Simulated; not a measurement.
# YbZn (CsCl type): zero-pressure volume and bulk modulus with revPBE

Aim: take the cell of YbZn (CsCl type) to zero pressure with revPBE, then fit an equation of state.

Method: DFT revPBE, scalar-relativistic, plane waves, PAW.

## Step 1: The system as given

It takes space group Pm-3m (No. 221, cubic). The conventional cell has a = 3.629 Å, b = 3.629 Å, c = 3.629 Å, α = 90.00°, β = 90.00°, γ = 90.00°. Yb (site symmetry m-3m) is surrounded by 8 Zn at 3.14 Å. Zn (site symmetry m-3m) is surrounded by 8 Yb at 3.14 Å.

Structure file:

```
CELL_PARAMETERS angstrom
3.62900 0.00000 0.00000
0.00000 3.62900 0.00000
0.00000 0.00000 3.62900
ATOMIC_POSITIONS crystal
Yb 0.00000 0.00000 0.00000
Zn 0.50000 0.50000 0.50000
```

An earlier run on this cell at PBE gave -1.42 GPa at 23.896 Å³/atom (8×8×8 mesh), a metal on this mesh.

## Step 2: At the given cell

Contents of input.yaml:

```yaml
crystal:
  lattice:
    - [3.6289993118, 0.0, 0.0]
    - [0.0, 3.6289993118, 0.0]
    - [0.0, 0.0, 3.6289993118]
  atoms:
    - { symbol: Yb, position: [0.0, 0.0, 0.0] }
    - { symbol: Zn, position: [0.5, 0.5, 0.5] }
basis:
  ecutwfc: 420
  ecutrho_ratio: 4
kpoints:
  mp_grid: { grid: [8, 8, 8] }
hamiltonian:
  xc: revpbe
scf:
  occupations: { method: gaussian, width: 0.05 }
output:
  forces: true
  stress: true
  eigenvalues: true
```

Launch:

```bash
> dft run input.yaml --threads 4 --pin off --max-ram 6144MiB --backend cpu --events-out ev --progress --plain --runs-dir out
```

Log, cut to the lines that bear on the results:

```text
Warning: RAYON_NUM_THREADS=4 ignored (pool sized by the plan → 4); use --threads N
[...]
Pseudopotentials: kind: paw
Pseudopotential: Yb, paw, valence charge 24, recommended cutoff 420 eV (normal), Yb.paw
Pseudopotential: Zn, paw, valence charge 12, recommended cutoff 420 eV (normal), Zn.paw
Functional definition: revPBE
[...]
Crystal: 2 atoms, lattice volume = 47.793 Å³
Basis set: ecut = 420 eV, 925 PW (Γ), exchange–correlation on 50×50×50 points (8 copies of the dense FFT grid, shifted against one another)
Bands: 22, of which v1, the nominal top of the filled ones, is band 18 counted from 1 (17 counted from 0)
Symmetry: 48 space group operations
Space group: Pm-3m (ITA 221), of the structure as read, at distance tolerance 3.6e-5 Å
k-points: 35 of 512
[...]
SCF iter   1: F=—  HF=-17127.203683 eV  |F-HF|=—  |Δ(HF+E_count)|=         —  Δρ=2.00e-2  dr2=1.86e-1  ethr=1.77e-3  ⟨swp⟩=5.9  Hψ=3562  notcnv=0
[...]
SCF iter   9: F=-17127.180995 eV  HF=-17127.180995 eV  |F-HF|=3.25e-8  |Δ(HF+E_count)|=   1.99e-8  Δρ=9.49e-6  dr2=3.72e-8  ethr=2.78e-10  ⟨swp⟩=4.1  Hψ=3396  notcnv=0
[...]
SCF converged after 9 iterations
Free energy (F): -17127.180995 eV
[...]
E sigma→0 (E₀):  -17127.179599 eV
Entropy (-TS):   -0.002791 eV (-1.396 meV/atom)
Fermi energy:    11.388858 eV
[...]
--- Forces (eV/Å), atoms counted from 1 ---
  atom   1  Yb    -0.00000000    -0.00000000     0.00000000
  atom   2  Zn     0.00000000    -0.00000000     0.00000000
[...]
--- Stress (GPa, compression-positive) ---
        0.176033       0.000000       0.000000
       -0.000000       0.176033       0.000000
       -0.000000       0.000000       0.176033
  P = ⅓ Tr σ = 0.1760 GPa (1.760 kbar)
--- Band table (eV; the first three rows and the last of 35) ---
  k-point 0: bands = ["-40.0844", "-12.3318", "-12.3318", "-12.3318", "4.3428", "4.3428", "4.3439", "4.5105", "4.5105", "4.5105", "11.0152", "11.0152", "11.0152", "11.0215", "11.0215", "11.0215", "11.0562", "12.5115", "12.5115", "16.1709", "16.1709", "16.1709"]
[...]
```

Run time: 1.7 s. Hardware: 4 threads of Arm Neoverse N1, shared host; peak memory 0.36 GiB.

Read off: volume 23.896 Å³/atom, pressure 0.18 GPa, metallic.

## Step 3: Stepping to 23.992 Å³/atom

Edit input.yaml of step 2 so:

```diff
@@ -2,5 +2,5 @@
   lattice:
-    - [3.6289993118, 0.0, 0.0]
-    - [0.0, 3.6289993118, 0.0]
-    - [0.0, 0.0, 3.6289993118]
+    - [3.6338315403, 0.0, 0.0]
+    - [0.0, 3.6338315403, 0.0]
+    - [0.0, 0.0, 3.6338315403]
   atoms:
```

Launch:

```bash
> dft run input.yaml --threads 4 --pin off --max-ram 6144MiB --backend cpu --events-out ev --progress --plain --runs-dir out
```

Log, cut to the lines that bear on the results:

```text
Warning: RAYON_NUM_THREADS=4 ignored (pool sized by the plan → 4); use --threads N
[...]
[... 4 set-up lines as earlier in the session ...]
[...]
Crystal: 2 atoms, lattice volume = 47.984 Å³
Basis set: ecut = 420 eV, 925 PW (Γ), exchange–correlation on 50×50×50 points (8 copies of the dense FFT grid, shifted against one another)
Bands: 22, of which v1, the nominal top of the filled ones, is band 18 counted from 1 (17 counted from 0)
[... 2 set-up lines as earlier in the session ...]
k-points: 35 of 512
[...]
SCF iter   1: F=—  HF=-17127.203935 eV  |F-HF|=—  |Δ(HF+E_count)|=         —  Δρ=1.99e-2  dr2=1.85e-1  ethr=1.77e-3  ⟨swp⟩=5.9  Hψ=3541  notcnv=0
[...]
SCF iter   9: F=-17127.181115 eV  HF=-17127.181115 eV  |F-HF|=1.72e-8  |Δ(HF+E_count)|=   1.39e-8  Δρ=5.68e-6  dr2=1.39e-8  ethr=2.78e-10  ⟨swp⟩=4.9  Hψ=3004  notcnv=0
[...]
SCF converged after 9 iterations
Free energy (F): -17127.181115 eV
[...]
E sigma→0 (E₀):  -17127.179712 eV
Entropy (-TS):   -0.002807 eV (-1.404 meV/atom)
Fermi energy:    11.333637 eV
[...]
--- Forces (eV/Å), atoms counted from 1 ---
  atom   1  Yb    -0.00000000     0.00000000     0.00000000
  atom   2  Zn     0.00000000    -0.00000000    -0.00000000
[...]
--- Stress (GPa, compression-positive) ---
        0.020577       0.000000       0.000000
        0.000000       0.020577       0.000000
       -0.000000       0.000000       0.020577
  P = ⅓ Tr σ = 0.0206 GPa (0.206 kbar)
--- Band table (eV; the first three rows and the last of 35) ---
  k-point 0: bands = ["-40.1416", "-12.3903", "-12.3903", "-12.3903", "4.2937", "4.2937", "4.3054", "4.4595", "4.4595", "4.4595", "10.9616", "10.9616", "10.9616", "10.9679", "10.9679", "10.9679", "11.0024", "12.4609", "12.4609", "16.1004", "16.1004", "16.1004"]
[...]
```

Wall time 2.3 s (4 threads of Arm Neoverse N1, shared host); peak memory 0.36 GiB.

Read off: volume 23.992 Å³/atom, pressure 0.02 GPa, no gap.

## Step 4: Volume × 0.98 of the new zero

Edit input.yaml of step 3 so:

```diff
@@ -2,5 +2,5 @@
   lattice:
-    - [3.6338315403, 0.0, 0.0]
-    - [0.0, 3.6338315403, 0.0]
-    - [0.0, 0.0, 3.6338315403]
+    - [3.6094426743, 0.0, 0.0]
+    - [0.0, 3.6094426743, 0.0]
+    - [0.0, 0.0, 3.6094426743]
   atoms:
```

Launch:

```bash
> dft run input.yaml --threads 4 --pin off --max-ram 6144MiB --backend cpu --events-out ev --progress --plain --runs-dir out
```

Log, cut to the lines that bear on the results:

```text
Warning: RAYON_NUM_THREADS=4 ignored (pool sized by the plan → 4); use --threads N
[...]
[... 4 set-up lines as earlier in the session ...]
[...]
Crystal: 2 atoms, lattice volume = 47.024 Å³
Basis set: ecut = 420 eV, 925 PW (Γ), exchange–correlation on 50×50×50 points (8 copies of the dense FFT grid, shifted against one another)
Bands: 22, of which v1, the nominal top of the filled ones, is band 18 counted from 1 (17 counted from 0)
[... 2 set-up lines as earlier in the session ...]
k-points: 35 of 512
[...]
SCF iter   1: F=—  HF=-17127.200650 eV  |F-HF|=—  |Δ(HF+E_count)|=         —  Δρ=2.00e-2  dr2=1.81e-1  ethr=1.77e-3  ⟨swp⟩=6.0  Hψ=3569  notcnv=0
[...]
SCF iter   9: F=-17127.178583 eV  HF=-17127.178583 eV  |F-HF|=2.33e-8  |Δ(HF+E_count)|=   1.40e-8  Δρ=7.68e-6  dr2=2.39e-8  ethr=2.78e-10  ⟨swp⟩=4.9  Hψ=3079  notcnv=0
[...]
SCF converged after 9 iterations
Free energy (F): -17127.178583 eV
[...]
E sigma→0 (E₀):  -17127.177213 eV
Entropy (-TS):   -0.002741 eV (-1.370 meV/atom)
Fermi energy:    11.615286 eV
[...]
--- Forces (eV/Å), atoms counted from 1 ---
  atom   1  Yb    -0.00000000     0.00000000     0.00000000
  atom   2  Zn     0.00000000     0.00000000     0.00000000
[...]
--- Stress (GPa, compression-positive) ---
        0.837309      -0.000000       0.000000
        0.000000       0.837309       0.000000
        0.000000       0.000000       0.837309
  P = ⅓ Tr σ = 0.8373 GPa (8.373 kbar)
--- Band table (eV; the first three rows and the last of 35) ---
  k-point 0: bands = ["-39.8503", "-12.0924", "-12.0924", "-12.0924", "4.5024", "4.5435", "4.5435", "4.7190", "4.7190", "4.7190", "11.2344", "11.2344", "11.2344", "11.2407", "11.2407", "11.2407", "11.2766", "12.7187", "12.7187", "16.4605", "16.4605", "16.4605"]
[...]
```

Run time: 1.8 s. Hardware: 4 threads of Arm Neoverse N1, shared host; peak memory 0.35 GiB.

In short: volume 23.512 Å³/atom, pressure 0.84 GPa, no gap.

## Step 5: Volume × 1.02 of the new zero

Edit input.yaml of step 4 so:

```diff
@@ -2,5 +2,5 @@
   lattice:
-    - [3.6094426743, 0.0, 0.0]
-    - [0.0, 3.6094426743, 0.0]
-    - [0.0, 0.0, 3.6094426743]
+    - [3.6578973512, 0.0, 0.0]
+    - [0.0, 3.6578973512, 0.0]
+    - [0.0, 0.0, 3.6578973512]
   atoms:
```

Launch:

```bash
> dft run input.yaml --threads 4 --pin off --max-ram 6144MiB --backend cpu --events-out ev --progress --plain --runs-dir out
```

Log, cut to the lines that bear on the results:

```text
Warning: RAYON_NUM_THREADS=4 ignored (pool sized by the plan → 4); use --threads N
[...]
[... 4 set-up lines as earlier in the session ...]
[...]
Crystal: 2 atoms, lattice volume = 48.943 Å³
Basis set: ecut = 420 eV, 949 PW (Γ), exchange–correlation on 50×50×50 points (8 copies of the dense FFT grid, shifted against one another)
Bands: 22, of which v1, the nominal top of the filled ones, is band 18 counted from 1 (17 counted from 0)
[... 1 set-up line as earlier in the session ...]
Space group: Pm-3m (ITA 221), of the structure as read, at distance tolerance 3.7e-5 Å
k-points: 35 of 512
[...]
SCF iter   1: F=—  HF=-17127.202232 eV  |F-HF|=—  |Δ(HF+E_count)|=         —  Δρ=1.97e-2  dr2=1.87e-1  ethr=1.77e-3  ⟨swp⟩=5.8  Hψ=3535  notcnv=0
[...]
SCF iter  10: F=-17127.179017 eV  HF=-17127.179017 eV  |F-HF|=1.44e-8  |Δ(HF+E_count)|=   5.57e-9  Δρ=5.78e-6  dr2=1.42e-8  ethr=2.78e-10  ⟨swp⟩=4.0  Hψ=2647  notcnv=0
[...]
SCF converged after 10 iterations
Free energy (F): -17127.179017 eV
[...]
E sigma→0 (E₀):  -17127.177558 eV
Entropy (-TS):   -0.002917 eV (-1.459 meV/atom)
Fermi energy:    11.063050 eV
[...]
--- Forces (eV/Å), atoms counted from 1 ---
  atom   1  Yb    -0.00000000     0.00000000     0.00000000
  atom   2  Zn     0.00000000    -0.00000000    -0.00000000
[...]
--- Stress (GPa, compression-positive) ---
       -0.709907       0.000000       0.000000
       -0.000000      -0.709907       0.000000
       -0.000000       0.000000      -0.709907
  P = ⅓ Tr σ = -0.7099 GPa (-7.099 kbar)
--- Band table (eV; the first three rows and the last of 35) ---
  k-point 0: bands = ["-40.4222", "-12.6774", "-12.6774", "-12.6774", "4.0525", "4.0525", "4.1169", "4.2095", "4.2095", "4.2095", "10.6990", "10.6990", "10.6990", "10.7053", "10.7053", "10.7053", "10.7383", "12.2126", "12.2126", "15.7544", "15.7544", "15.7544"]
[...]
```

It took 1.8 s on 4 threads of Arm Neoverse N1, shared host; peak memory 0.36 GiB.

Result: volume 24.472 Å³/atom, pressure -0.71 GPa, a metal on this mesh.

## Step 6: Volume × 0.96 of the new zero

Edit input.yaml of step 5 so:

```diff
@@ -2,5 +2,5 @@
   lattice:
-    - [3.6578973512, 0.0, 0.0]
-    - [0.0, 3.6578973512, 0.0]
-    - [0.0, 0.0, 3.6578973512]
+    - [3.5847196883, 0.0, 0.0]
+    - [0.0, 3.5847196883, 0.0]
+    - [0.0, 0.0, 3.5847196883]
   atoms:
```

Launch:

```bash
> dft run input.yaml --threads 4 --pin off --max-ram 6144MiB --backend cpu --events-out ev --progress --plain --runs-dir out
```

Log, cut to the lines that bear on the results:

```text
Warning: RAYON_NUM_THREADS=4 ignored (pool sized by the plan → 4); use --threads N
[...]
[... 4 set-up lines as earlier in the session ...]
[...]
Crystal: 2 atoms, lattice volume = 46.064 Å³
Basis set: ecut = 420 eV, 895 PW (Γ), exchange–correlation on 48×48×48 points (8 copies of the dense FFT grid, shifted against one another)
Bands: 22, of which v1, the nominal top of the filled ones, is band 18 counted from 1 (17 counted from 0)
[... 2 set-up lines as earlier in the session ...]
k-points: 35 of 512
[...]
SCF iter   1: F=—  HF=-17127.192082 eV  |F-HF|=—  |Δ(HF+E_count)|=         —  Δρ=2.00e-2  dr2=1.75e-1  ethr=1.77e-3  ⟨swp⟩=5.9  Hψ=3585  notcnv=0
[...]
SCF iter   9: F=-17127.170890 eV  HF=-17127.170890 eV  |F-HF|=7.87e-9  |Δ(HF+E_count)|=   1.01e-8  Δρ=5.29e-6  dr2=1.12e-8  ethr=2.78e-10  ⟨swp⟩=7.3  Hψ=3917  notcnv=0
[...]
SCF converged after 9 iterations
Free energy (F): -17127.170890 eV
[...]
E sigma→0 (E₀):  -17127.169542 eV
Entropy (-TS):   -0.002696 eV (-1.348 meV/atom)
Fermi energy:    11.908524 eV
[...]
--- Forces (eV/Å), atoms counted from 1 ---
  atom   1  Yb     0.00000000    -0.00000000    -0.00000000
  atom   2  Zn     0.00000000    -0.00000000     0.00000000
[...]
--- Stress (GPa, compression-positive) ---
        1.749572       0.000000       0.000000
       -0.000000       1.749572       0.000000
        0.000000       0.000000       1.749572
  P = ⅓ Tr σ = 1.7496 GPa (17.496 kbar)
--- Band table (eV; the first three rows and the last of 35) ---
  k-point 0: bands = ["-39.5479", "-11.7830", "-11.7830", "-11.7830", "4.7084", "4.8026", "4.8026", "4.9883", "4.9883", "4.9883", "11.5180", "11.5180", "11.5180", "11.5242", "11.5242", "11.5242", "11.5617", "12.9868", "12.9868", "16.8357", "16.8357", "16.8357"]
[...]
```

Wall time 1.4 s (4 threads of Arm Neoverse N1, shared host); peak memory 0.35 GiB.

In short: volume 23.032 Å³/atom, pressure 1.75 GPa, metallic.

## Step 7: Volume × 1.04 of the new zero

Edit input.yaml of step 6 so:

```diff
@@ -2,5 +2,5 @@
   lattice:
-    - [3.5847196883, 0.0, 0.0]
-    - [0.0, 3.5847196883, 0.0]
-    - [0.0, 0.0, 3.5847196883]
+    - [3.681650597, 0.0, 0.0]
+    - [0.0, 3.681650597, 0.0]
+    - [0.0, 0.0, 3.681650597]
   atoms:
```

Launch:

```bash
> dft run input.yaml --threads 4 --pin off --max-ram 6144MiB --backend cpu --events-out ev --progress --plain --runs-dir out
```

Log, cut to the lines that bear on the results:

```text
Warning: RAYON_NUM_THREADS=4 ignored (pool sized by the plan → 4); use --threads N
[...]
[... 4 set-up lines as earlier in the session ...]
[...]
Crystal: 2 atoms, lattice volume = 49.903 Å³
Basis set: ecut = 420 eV, 949 PW (Γ), exchange–correlation on 50×50×50 points (8 copies of the dense FFT grid, shifted against one another)
Bands: 22, of which v1, the nominal top of the filled ones, is band 18 counted from 1 (17 counted from 0)
[... 2 set-up lines as earlier in the session ...]
k-points: 35 of 512
[...]
SCF iter   1: F=—  HF=-17127.196434 eV  |F-HF|=—  |Δ(HF+E_count)|=         —  Δρ=1.95e-2  dr2=1.87e-1  ethr=1.77e-3  ⟨swp⟩=5.9  Hψ=3537  notcnv=0
[...]
SCF iter  10: F=-17127.172787 eV  HF=-17127.172787 eV  |F-HF|=3.94e-9  |Δ(HF+E_count)|=   7.90e-9  Δρ=4.41e-6  dr2=9.30e-9  ethr=2.78e-10  ⟨swp⟩=4.1  Hψ=2794  notcnv=0
[...]
SCF converged after 10 iterations
Free energy (F): -17127.172787 eV
[...]
E sigma→0 (E₀):  -17127.171243 eV
Entropy (-TS):   -0.003089 eV (-1.544 meV/atom)
Fermi energy:    10.803051 eV
[...]
--- Forces (eV/Å), atoms counted from 1 ---
  atom   1  Yb    -0.00000000    -0.00000000    -0.00000000
  atom   2  Zn     0.00000000    -0.00000000     0.00000000
[...]
--- Stress (GPa, compression-positive) ---
       -1.362457       0.000000      -0.000000
        0.000000      -1.362457       0.000000
        0.000000       0.000000      -1.362457
  P = ⅓ Tr σ = -1.3625 GPa (-13.625 kbar)
--- Band table (eV; the first three rows and the last of 35) ---
  k-point 0: bands = ["-40.6930", "-12.9542", "-12.9542", "-12.9542", "3.8197", "3.8197", "3.9363", "3.9683", "3.9683", "3.9683", "10.4459", "10.4459", "10.4459", "10.4522", "10.4522", "10.4522", "10.4838", "11.9735", "11.9735", "15.4218", "15.4218", "15.4218"]
[...]
```

Run time: 1.8 s. Hardware: 4 threads of Arm Neoverse N1, shared host; peak memory 0.36 GiB.

Result: volume 24.952 Å³/atom, pressure -1.36 GPa, no gap.

## Step 8: Energy and pressure against volume

Energies have the smearing extrapolated to zero and count from the lowest point.

| volume (Å³/atom) | energy (meV/atom) | pressure (GPa) |
| --- | --- | --- |
| 23.032 | 5.08 | 1.75 |
| 23.512 | 1.25 | 0.84 |
| 23.992 | 0.00 | 0.02 |
| 24.472 | 1.08 | -0.71 |
| 24.952 | 4.23 | -1.36 |

volume (Å³/atom), energy (meV/atom) and a bar:
```
    23.03        5.1 ##############################
    23.51        1.2 #######
    23.99        0.0 
    24.47        1.1 ######
    24.95        4.2 #########################
```

## Step 9: What came out

| quantity | value |
| --- | --- |
| V0 | 24.001 Å³/atom |
| B0 | 39 GPa |
| gap on the mesh | none (metal) |
| time in all | 11 s |

revPBE puts the minimum at 24.00 Å³/atom, +0.4 % from the cell given, which stood at -1.4 GPa under PBE, with a bulk modulus of 39 GPa. The PAW datasets were made for PBE. Spin polarisation wasn't allowed in this run. No U acts on the 4f shell, so its levels can lie too near the Fermi level. Spin–orbit coupling is left out, though the cell holds Yb; it splits the 4f levels.
